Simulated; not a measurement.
An added C started as a split pair with a Mg atom in rocksalt MgO, 65 atoms, charge +1

All numbers come from an electronic-structure code (PAW, plane waves, no spin–orbit coupling) at the single k point (¼, ¼, ¼) without its symmetry partners. The atoms were relaxed with PBEsol in a fixed cell; other functionals are single points on those atoms unless said otherwise. The valence top and gap of the host come from its small cell on a dense mesh, with the band extrema sought between the mesh points, lined up by the mean potential, PBEsol gap 4.62 eV, HSE06 gap 6.46 eV. The charge correction uses an assumed dielectric constant of 9.8.

Relaxed structure:

```xyz
65
Lattice="8.4288 0.0000 0.0000 0.0000 8.4288 0.0000 0.0000 0.0000 8.4288" Properties=species:S:1:pos:R:3 pbc="T T T"
O     2.0717    8.4265    8.4286
O     2.0762    0.0008    4.2131
O     2.0718    4.2112    8.4287
O     2.0641    4.2091    4.2113
O     6.2850    0.0002    0.0044
O     6.2844    0.0044    4.2124
O     6.2831    4.2090    8.4214
O     6.7774    4.5517    4.7015
O     8.3835    2.1046    0.0033
O     8.3662    2.1293    4.2096
O     8.3901    6.3224    0.0118
O     8.4258    6.3610    4.2125
O     4.1819    2.1012    8.4175
O     4.1623    2.0807    4.2062
O     4.1856    6.3172    0.0005
O     4.2037    6.2969    4.2162
O     8.3851    8.4285    2.1122
O     8.3913    0.0115    6.3197
O     8.3873    4.2112    2.1123
O     0.0248    4.2062    6.3823
O     4.1819    8.4152    2.1098
O     4.1843    0.0004    6.3134
O     4.1249    4.2048    2.0527
O     4.1841    4.2120    6.3157
O     2.0610    2.1010    2.1096
O     2.0755    2.1050    6.3114
O     2.0721    6.3169    2.1137
O     2.0832    6.3226    6.3188
O     6.2782    2.0793    2.0890
O     6.2819    2.1299    6.2935
O     6.2874    6.2943    2.1338
O     6.2843    6.3610    6.3542
Mg    8.4042    8.4283    0.0011
Mg    8.4267    0.0076    4.2168
Mg    0.0069    4.2138    0.0014
Mg    0.1709    4.2100    4.1889
Mg    4.1670    8.4219    8.4276
Mg    4.1477    8.4205    4.2103
Mg    4.1306    4.2106    8.4224
Mg    3.9542    4.1822    4.2101
Mg    2.0681    2.0915    8.4248
Mg    2.0605    2.0624    4.2109
Mg    2.0739    6.3316    0.0023
Mg    2.0735    6.3592    4.2164
Mg    6.2829    2.0622    8.4169
Mg    6.2702    1.9337    4.1967
Mg    6.2880    6.3584    0.0022
Mg    6.2998    6.5090    4.2288
Mg    2.0707    8.4217    2.0952
Mg    2.0731    8.4287    6.3323
Mg    2.0654    4.2105    2.0582
Mg    2.0729    4.2141    6.3644
Mg    6.2821    8.4200    2.0758
Mg    6.2887    0.0076    6.3550
Mg    6.2816    4.1791    1.8840
Mg    6.2616    4.2114    6.5268
Mg    8.3894    2.0975    2.0988
Mg    8.3995    2.1194    6.3275
Mg    8.3999    6.3255    2.1114
Mg    8.4041    6.3215    6.3325
Mg    4.1648    2.1002    2.0925
Mg    4.1712    2.0982    6.3171
Mg    4.1752    6.3005    2.1038
Mg    4.1829    6.3260    6.3280
C     5.9670    4.1245    3.8995
```

Chemical potentials μ are those of reference phases of the elements at zero temperature by the same functional (the usual solids, diamond for C, grey Sn, and the molecules H2, N2, O2, F2, Cl2, Br2 and S8).

```csv
functional,E(defect) − E(host) − Σ nμ + q·E_VBM (eV),monopole (eV),alignment (eV),formation energy at E_F = VBM (eV),moment (μB),"wall time, shared host"
PBEsol,5.71,0.25,-0.06,5.90,1.0,29 s on NVIDIA GB300 (relaxation)
HSE06,4.84,0.25,-0.05,5.04,1.0,34 s on NVIDIA GB300
```

Problem. How does the monopole term follow by hand for this cubic cell?

Solution. q²·α·e²/(4πε₀)/(2εL) with the Madelung constant α = 2.837 and e²/4πε₀ = 14.40 eV·Å: 1 × 2.837 × 14.40 / (2 × 9.8 × 8.429) = 0.25 eV.

HSE06 one-electron levels near the gap (the ten most localised at most), from the host's valence top, not corrected for the charge's images:

```
level (eV)  spin  filling  atoms sharing it  element of the atom with most weight
     -0.30  down     1.00              24.0                                spread
     -0.21    up     1.00              23.4                                spread
     -0.20  down     1.00              24.2                                spread
     -0.20    up     1.00              25.1                                spread
     -0.15    up     1.00              15.0                                     O
     -0.12  down     1.00              13.6                                     O
      1.46    up     1.00               3.7                                     C
      3.84    up     0.00               3.2                                     C
      4.18  down     0.00               3.1                                     C
      4.86  down     0.00               3.1                                     C
```

All elements are taken at their own reference at once; growth conditions shift these energies, within the limits that competing phases set.

One k point and a cell of this size can leave errors of several tenths of an eV in such numbers.
